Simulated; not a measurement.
An input:

```yaml
crystal:
  lattice:
    - [2.4603673235, 0.0, 0.0]
    - [-1.2301836618, 2.1307406048, 0.0]
    - [0.0, 0.0, 8.0352221399]
  atoms:
    - { symbol: Cu, position: [1.0, 0.0, 0.0] }
    - { symbol: Cu, position: [1.0, 1.0, 0.5] }
    - { symbol: Cu, position: [0.3333333333, 0.6666666667, 0.25] }
    - { symbol: Cu, position: [0.6666666667, 0.3333333333, 0.75] }
hamiltonian:
  xc: pbe
  pseudopotentials:
    kind: paw
    paw:
      Cu: "pseudopotentials/Cu.paw"
basis:
  ecutwfc: 420
  fft_grid_basis: typed
kpoints:
  mp_grid: { grid: [16, 16, 5], shift: [0, 0, 0] }
magnetization:
  spin_polarized: false
scf:
  occupations: { method: fermi_dirac, width: 0.1 }
  lower_state_search: "off"
output:
  stress: true
```

and its output:

```
Engine: dft, x86_64-unknown-linux-gnu
Pseudopotentials: kind: paw
Pseudopotential: Cu, paw, valence charge 19, recommended cutoff 420 eV (normal) 
Functional definition: PBE
  parameter kappa = 0.804
  parameter beta = 0.06672455060314922
  exchange = pbe_x(kappa = kappa, mu = beta*pi^2/3)
  correlation = pbe_c(beta = beta)
Crystal: 4 atoms, lattice volume = 42.124 Å³
Basis set: ecut = 420 eV, 789 PW (Γ)
Bands: 43, of which v1, the nominal top of the filled ones, is band 38 counted from 1 (37 counted from 0)
Symmetry: 24 space group operations
Space group: P63/mmc (ITA 194), of the structure as read, at distance tolerance 3.5e-5 Å
k-points: 90 of 1280
Non-local potential: Cu, projectors of the file, l = 0: 3, l = 1: 2, l = 2: 3, l = 3: 1
PAW form: soft (Blöchl's): semilocal exchange-correlation on the pseudo side does not see the compensation charge
PAW one-centre angular grid: Cu, 590 points (default); XC on 64 Gauss nodes
Initial density: superposition of atomic densities (neutral atoms: chi_scale 0, normalization atom), corrected by the library's trained network
Initial wavefunctions: pseudopotential atomic-orbital guess
Functional: x = pbe(κ = 0.804, μ = 0.2195149727645171), c = pbe(β = 0.06672455060314922)
SCF iter   1: F=—  HF=-26500.308214 eV  |F-HF|=—  |Δ(HF+E_count)|=         —  Δρ=1.62e-3  dr2=6.92e-4  ethr=1.77e-3  ⟨swp⟩=4.9  Hψ=11557  notcnv=0
SCF iter   2: F=—  HF=-26500.309064 eV  |F-HF|=—  |Δ(HF+E_count)|=   8.50e-4  Δρ=8.13e-4  dr2=1.71e-4  ethr=9.10e-7  ⟨swp⟩=2.1  Hψ=8042  notcnv=0
SCF iter   3: F=—  HF=-26500.309152 eV  |F-HF|=—  |Δ(HF+E_count)|=   8.79e-5  Δρ=4.33e-4  dr2=8.30e-5  ethr=2.25e-7  ⟨swp⟩=2.0  Hψ=5712  notcnv=0
SCF iter   4: F=—  HF=-26500.309134 eV  |F-HF|=—  |Δ(HF+E_count)|=   1.76e-5  Δρ=1.14e-4  dr2=6.65e-6  ethr=1.09e-7  ⟨swp⟩=2.4  Hψ=5490  notcnv=0
SCF iter   5: F=—  HF=-26500.309133 eV  |F-HF|=—  |Δ(HF+E_count)|=   7.83e-7  Δρ=4.46e-5  dr2=1.35e-6  ethr=8.74e-9  ⟨swp⟩=2.0  Hψ=5720  notcnv=0
SCF iter   6: F=—  HF=-26500.309133 eV  |F-HF|=—  |Δ(HF+E_count)|=   3.04e-7  Δρ=2.85e-5  dr2=2.16e-7  ethr=1.78e-9  ⟨swp⟩=2.0  Hψ=5769  notcnv=0
SCF iter   7: F=-26500.309133 eV  HF=-26500.309133 eV  |F-HF|=8.33e-10  |Δ(HF+E_count)|=   4.27e-8  Δρ=7.65e-6  dr2=1.83e-8  ethr=1.32e-10  ⟨swp⟩=4.0  Hψ=14094  notcnv=0
SCF 1 converged in 7 iterations: F = -26500.309133 eV  dr2 = 1.83e-8
SCF converged after 7 iterations
Free energy (F): -26500.309133 eV
Harris-Foulkes:  -26500.309133 eV  (|F-HF|=8.33e-10)
Internal energy: -26500.265684 eV  (E = F + TS)
E sigma→0 (E₀):  -26500.287408 eV
Entropy (-TS):   -0.043449 eV (-10.862 meV/atom)
Fermi energy:    19.377374 eV
--- Per-component energies (eV) ---
  E_band       = -1263.716446
  E_kinetic    = 1206.547732
  E_local      = -15347.064293  (includes V_loc(G=0)·N_el)
  E_nonlocal   = 1554.366195
  E_hartree    = 6793.341743
  E_xc         = -362.727875
  E_vxc        = -468.428658  (∫ρ·V_xc dr)
  E_paw        = -6645.467138  (= ΣΔE_a)
  E_vpaw       = -1795.833232  (= ΣTr[D̂ρ^β])
  E_aug_tail   = 0.001320  (compensation charges beyond the density's cutoff)
  E_ewald      = -13699.263367
  E_smearing   = -0.043449  (= −TS)
  E_closure    = -0.000000  (closes the sum)
  Σ components = -26500.309133   (vs F -26500.309133, Δ=0.00e0)
--- Stress (GPa, compression-positive) ---
       24.647139      -0.000000       0.000000
        0.000000      24.647139      -0.000000
        0.000000      -0.000000      24.849852
  P = ⅓ Tr σ = 24.7147 GPa (247.147 kbar)
```

Launched by

```sh
dft run input.yaml --threads 1 --pin off --max-ram 3584MiB --backend cpu --events-out ev --progress --plain --runs-dir out
```

On 1 thread of Intel(R) Xeon(R) Platinum 8259CL CPU @ 2.50GHz (Skylake/Cascade Lake) (shared host) this took about 11 s of wall time and 11 s of CPU time.
